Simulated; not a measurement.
Method: DFT PBE, scalar-relativistic, plane waves, PAW. Cutoff 420 eV, Γ-centred meshes of about 0.25 Å⁻¹ or finer for metals and 0.3 Å⁻¹ for insulators (2π included), Gaussian smearing. No spin polarisation.

These are static total energies at zero pressure.

Compare these two cells of CsCuAg₃, each relaxed at this level.

A.

```
CELL_PARAMETERS angstrom
5.47218 0.00000 0.00000
-2.73609 4.73905 0.00000
0.00000 0.00000 6.48158
ATOMIC_POSITIONS crystal
Cs 0.00000 0.00000 0.00000
Cu 0.00000 0.00000 0.50000
Ag 0.50000 0.00000 0.50000
Ag 0.00000 0.50000 0.50000
Ag 0.50000 0.50000 0.50000
```

B.

```
CELL_PARAMETERS angstrom
5.84298 0.00000 0.00000
-2.92149 5.06017 0.00000
0.00000 0.00000 4.32970
ATOMIC_POSITIONS crystal
Cs 0.66667 0.33333 0.00000
Cu 0.33333 0.66667 0.00000
Ag 0.16518 0.33035 0.50000
Ag 0.66965 0.83482 0.50000
Ag 0.16518 0.83482 0.50000
```

**Question.** Which form is favoured at zero pressure, and by what margin per atom?

**Answer.** A is lower, by 102 meV/atom. A has space group P6/mmm (No. 191), 33.6 Å³/atom and no gap on its mesh; B has space group P-6m2 (No. 187), 25.6 Å³/atom and no gap. Counting all near atoms (those within 1.25 times the shortest distance at each site; a plus sign parts nearer from farther groups), A has Cs 2, Cu 6+2, Ag 6 and B has Cs 15, Cu 6+3, Ag 6. The lower one is the more open, so pressure narrows the difference. Even the lower one lies +0.13 eV/atom against the reference forms of the elements (uncorrected), so neither is stable at this level. In A, around Cs lie 2 Cu at 3.24 Å and 12 Ag at 4.24 Å; Cu has 6 Ag at 2.74 Å and 2 Cs at 3.24 Å; Ag is surrounded by 2 Cu at 2.74 Å, 4 Ag at 2.74 Å and 4 Cs at 4.24 Å. In B, around Cs lie 3 Cu at 3.37 Å, 12 Ag at 3.64 Å and 2 Cs at 4.33 Å; Cu is surrounded by 6 Ag at 2.75 Å and 3 Cs at 3.37 Å; Ag has 2 Cu at 2.75 Å, 4 Ag at 2.90–2.95 Å and 4 Cs at 3.64 Å. Both come from trial cells of a structure search.

With atoms moved at random, A came back. B had no clear such test and can be a saddle point.

Wall-clock times, where recorded: PBE cell relaxation (2 runs, 5 atoms), 56 s to 2.5 min each on one thread; PBE phonon run, 5.7 min on 3 threads. They ran on Arm Neoverse V2. Launch command of the longest: `dft run input.yaml --threads 3 --pin off --max-ram 7680MiB --backend cpu --events-out ev --progress --plain --runs-dir out`. This isn't a like-for-like benchmark. The hosts were shared, so the times are rough. The program was a development build.
